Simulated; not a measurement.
An input:

```yaml
crystal:
  lattice:
    - [-1.3824379998, 1.3824379998, 1.3824379998]
    - [1.3824379998, -1.3824379998, 1.3824379998]
    - [1.3824379998, 1.3824379998, -1.3824379998]
  atoms:
    - { symbol: Ni, position: [0.0, 0.0, 0.0], spin: 0.685 }
hamiltonian:
  xc: r2scan
  pseudopotentials:
    kind: paw
    paw:
      Ni: "pseudopotentials/Ni.paw"
basis:
  ecutwfc: 500
  fft_grid_basis: typed
kpoints:
  mp_grid: { grid: [18, 18, 18], shift: [0, 0, 0] }
magnetization:
  spin_polarized: true
scf:
  occupations: { method: fermi_dirac, width: 0.05 }
  lower_state_search: "off"
output:
  stress: true
  write_density: true
  write_potential: true
  elf: true
  volumetric_format: npy
```

and its output:

```
Engine: dft, x86_64-unknown-linux-gnu
Pseudopotentials: kind: paw
Pseudopotential: Ni, paw, valence charge 18, recommended cutoff 500 eV (meta_gga) 
Functional definition: r2SCAN
  parameter k0 = 0.174
  parameter k1 = 0.065
  parameter a1 = 4.9479
  exchange = r2scan_x(k0 = k0, k1 = k1, a1 = a1)
  correlation = r2scan_c
Crystal: 1 atoms, lattice volume = 10.568 Å³
Basis set: ecut = 500 eV, 249 PW (Γ), exchange–correlation on 72×72×72 points (64 copies of the dense FFT grid, shifted against one another)
Bands: 14, of which v1, the nominal top of the filled ones, is band 9 counted from 1 (8 counted from 0)
Symmetry: 48 space group operations
Space group: Im-3m (ITA 229), of the structure as read, at distance tolerance 2.2e-5 Å
Magnetic group: BNS 229.140 (UNI 1642), of the structure as read, at distance tolerance 2.2e-5 Å
k-points: 195 of 5832
Non-local potential: Ni, projectors of the file, l = 0: 3, l = 1: 2, l = 2: 3, l = 3: 1
PAW form: soft (Blöchl's): semilocal exchange-correlation on the pseudo side does not see the compensation charge
PAW frozen core: Ni, regenerated for the run's functional (the file was generated under x = pbe(κ = 0.804, μ = 0.2195149727645171), c = pbe(β = 0.06672455060314922))
PAW one-centre angular grid: Ni, 590 points (default); XC on 160 Gauss nodes
Initial density: superposition of atomic densities (chi_scale 0.1, normalization cell)
Starting moments: Σ|m| = 0.685 μB on 1 of 1 site
Initial wavefunctions: pseudopotential atomic-orbital guess
Functional: x = r2scan, c = r2scan; τ floored in thin density (d = 2e-4 eV/Å³)
iter 1 solved again at ethr=8.09e-4 eV; its pass at ethr=3.10e-3 eV (dr2=1.46e-1 eV) is discarded
SCF iter   1: F=-5845.098534 eV  HF=-5845.039956 eV  |F-HF|=5.86e-2  |Δ(HF+E_count)|=         —  Δρ=3.57e-2 (↑3.57e-2 ↓2.17e-2)  dr2=1.44e-1  dr2_τ=7.43e-3  dr2_m=1.33e-2  M=0.608 μB ∫|m|=0.636 μB  β_m=0.30  ethr=8.09e-4  ⟨swp⟩=1.0  Hψ=40032  notcnv=0
SCF iter   2: F=-5845.158417 eV  HF=-5845.124402 eV  |F-HF|=3.40e-2  |Δ(HF+E_count)|=   8.44e-2  Δρ=1.41e-2 (↑1.28e-2 ↓1.41e-2)  dr2=3.42e-3  dr2_τ=4.96e-4  dr2_m=1.19e-2  M=0.617 μB ∫|m|=0.657 μB  β_m=1.00  ethr=8.01e-4  ⟨swp⟩=3.3  Hψ=11907  notcnv=0  κ⁻¹=1.0e0(r=1)
SCF iter   3: F=-5845.167041 eV  HF=-5845.138944 eV  |F-HF|=2.81e-2  |Δ(HF+E_count)|=   1.45e-2  Δρ=1.12e-2 (↑1.12e-2 ↓8.27e-3)  dr2=1.19e-2  dr2_τ=8.76e-5  dr2_m=1.53e-3  M=0.603 μB ∫|m|=0.686 μB  β_m=1.00  ethr=1.90e-5  ⟨swp⟩=2.1  Hψ=13001  notcnv=0  defer=2  κ⁻¹=1.4e-3(r=2)
SCF iter   4: F=-5845.168963 eV  HF=-5845.156276 eV  |F-HF|=1.27e-2  |Δ(HF+E_count)|=   1.73e-2  Δρ=6.88e-3 (↑2.31e-3 ↓6.88e-3)  dr2=4.03e-3  dr2_τ=2.43e-5  dr2_m=7.44e-4  M=0.607 μB ∫|m|=0.706 μB  β_m=1.00  ethr=1.90e-5  ⟨swp⟩=2.8  Hψ=14206  notcnv=0  defer=18  κ⁻¹=2.8e-4(r=3)
...
SCF iter  11: F=-5845.175399 eV  HF=-5845.175048 eV  |F-HF|=3.51e-4  |Δ(HF+E_count)|=   1.55e-3  Δρ=4.88e-4 (↑4.15e-4 ↓4.88e-4)  dr2=9.52e-6  dr2_τ=3.28e-7  dr2_m=4.26e-7  M=0.620 μB ∫|m|=0.744 μB  β_m=1.20  ethr=4.49e-7  ⟨swp⟩=2.0  Hψ=8801  notcnv=0  defer=70  κ⁻¹=3.1e-3(r=3)
SCF iter  12: F=-5845.175454 eV  HF=-5845.175413 eV  |F-HF|=4.12e-5  |Δ(HF+E_count)|=   3.65e-4  Δρ=1.56e-4 (↑1.56e-4 ↓6.56e-5)  dr2=2.61e-6  dr2_τ=5.36e-9  dr2_m=3.74e-7  M=0.621 μB ∫|m|=0.748 μB  β_m=1.20  ethr=5.29e-8  ⟨swp⟩=2.0  Hψ=9040  notcnv=0  defer=69  κ⁻¹=2.4e-4(r=4)
SCF iter  13: F=-5845.175459 eV  HF=-5845.175436 eV  |F-HF|=2.29e-5  |Δ(HF+E_count)|=   2.25e-5  Δρ=1.05e-4 (↑1.05e-4 ↓4.07e-5)  dr2=8.40e-7  dr2_τ=1.43e-9  dr2_m=3.28e-7  M=0.621 μB ∫|m|=0.748 μB  β_m=1.20  ethr=1.45e-8  ⟨swp⟩=2.5  Hψ=7895  notcnv=0  defer=69  κ⁻¹=5.4e-6(r=5)
SCF iter  14: F=-5845.175463 eV  HF=-5845.175459 eV  |F-HF|=4.19e-6  |Δ(HF+E_count)|=   2.30e-5  Δρ=3.57e-5 (↑3.57e-5 ↓2.26e-5)  dr2=3.05e-8  dr2_τ=2.34e-10  dr2_m=7.49e-8  M=0.622 μB ∫|m|=0.749 μB  β_m=1.20  ethr=5.56e-10  ⟨swp⟩=9.0  Hψ=42060  notcnv=0  κ⁻¹=1.8e-6(r=6)
SCF iter  15: F=-5845.175463 eV  HF=-5845.175463 eV  |F-HF|=7.94e-7  |Δ(HF+E_count)|=   4.10e-6  Δρ=1.58e-5 (↑1.01e-5 ↓1.58e-5)  dr2=2.12e-9  dr2_τ=2.47e-11  dr2_m=1.61e-8  M=0.622 μB ∫|m|=0.750 μB  β_m=1.20  ethr=1.69e-10  ⟨swp⟩=9.7  Hψ=39283  notcnv=0  κ⁻¹=1.2e-7(r=7)
SCF iter  16: F=-5845.175464 eV  HF=-5845.175463 eV  |F-HF|=4.03e-7  |Δ(HF+E_count)|=   4.58e-7  Δρ=1.13e-5 (↑7.22e-6 ↓1.13e-5)  dr2=1.19e-9  dr2_τ=9.95e-12  dr2_m=8.27e-9  M=0.622 μB ∫|m|=0.750 μB  β_m=1.20  ethr=1.18e-11  ⟨swp⟩=7.5  Hψ=29159  notcnv=0  κ⁻¹=1.3e-8(r=8)
SCF iter  17: F=-5845.175464 eV  HF=-5845.175464 eV  |F-HF|=2.00e-8  |Δ(HF+E_count)|=   4.43e-7  Δρ=2.04e-6 (↑2.04e-6 ↓1.95e-6)  dr2=1.44e-12  dr2_τ=8.27e-13  dr2_m=3.85e-10  M=0.622 μB ∫|m|=0.750 μB  ethr=6.60e-12  ⟨swp⟩=9.0  Hψ=36072  notcnv=0
SCF 1 converged in 17 iterations: F = -5845.175464 eV  dr2 = 1.44e-12
this state was not tested for a lower state beside it, because the mixer in use, unlike msr1, does not test its closes by its own steps (another_mixer; see scf.mixing.algorithm and scf.lower_state_search)
SCF converged after 17 iterations
Magnetization: 0.6221 μB (9.3110 up, 8.6890 down)
Absolute magnetization: 0.7512 μB (∫|ρ↑−ρ↓|, with the PAW one-centre terms)
Spin contamination: 0.0150 ħ² per cell (⟨S²⟩ above its minimum at these occupations)
Per-site moments (μB) at R_I (Å): [(0.6785042144630052, 0.987711802261591)]
Free energy (F): -5845.175464 eV
Harris-Foulkes:  -5845.175464 eV  (|F-HF|=2.00e-8)
Internal energy: -5845.166945 eV  (E = F + TS)
E sigma→0 (E₀):  -5845.171204 eV
Entropy (-TS):   -0.008519 eV (-8.519 meV/atom)
Fermi energy:    18.566905 eV
--- Per-component energies (eV) ---
  E_band       = -297.748865
  E_kinetic    = 282.668348
  E_local      = -3398.065564  (includes V_loc(G=0)·N_el)
  E_nonlocal   = 641.622291
  E_hartree    = 1423.292006
  E_xc         = -78.776666
  E_vxc        = -116.934453  (∫ρ·V_xc dr)
  E_paw        = -1645.164309  (= ΣΔE_a)
  E_vpaw       = -562.283193  (= ΣTr[D̂ρ^β])
  E_aug_tail   = 0.000243  (compensation charges beyond the density's cutoff)
  E_vtau       = 8.659491  (kinetic-family band-sum trace: ∫τ·v_τ [+ j·A + Jᵃ·Aᵃ] dr)
  E_ewald      = -3070.443225
  E_core_change = -0.300069  (= ΣΔE_core)
  E_smearing   = -0.008519  (= −TS)
  E_closure    = -0.000000  (closes the sum)
  Σ components = -5845.175464   (vs F -5845.175464, Δ=0.00e0)
--- Stress (GPa, compression-positive) ---
        0.191776      -0.000000       0.000000
        0.000000       0.191776       0.000000
       -0.000000       0.000000       0.191776
  P = ⅓ Tr σ = 0.1918 GPa (1.918 kbar)
--- Band table (eV; the first three rows and the last of 390) ---
  k-point 0 ↑: bands = ["-88.8087", "-47.5713", "-47.5713", "-47.5713", "9.0301", "15.8173", "15.8173", "15.8173", "17.3996", "17.3996", "46.0644", "46.0644", "46.0644", "51.1986"]
  k-point 1 ↑: bands = ["-88.8074", "-47.5791", "-47.5740", "-47.5713", "9.1659", "15.7864", "15.8156", "15.8788", "17.3676", "17.4021", "44.9441", "45.8164", "45.8695", "50.3723"]
  k-point 2 ↑: bands = ["-88.8038", "-47.6015", "-47.5817", "-47.5712", "9.5670", "15.6979", "15.8052", "16.0585", "17.2877", "17.4099", "42.4634", "44.9630", "45.4071", "48.5155"]
  k-point 194 ↓: bands = ["-87.6076", "-46.6580", "-46.6580", "-46.6580", "14.2186", "14.2186", "19.2713", "19.2713", "19.2713", "28.8489", "28.8489", "28.8489", "34.8455", "34.8455"]
```

Command:

```sh
dft run input.yaml --threads 1 --pin off --max-ram 3584MiB --backend cpu --events-out ev --progress --plain --runs-dir out
```

On 1 thread of Intel(R) Xeon(R) Platinum 8259CL CPU @ 2.50GHz (Skylake/Cascade Lake) (shared host) this took about 26 s of wall time and 25 s of CPU time.
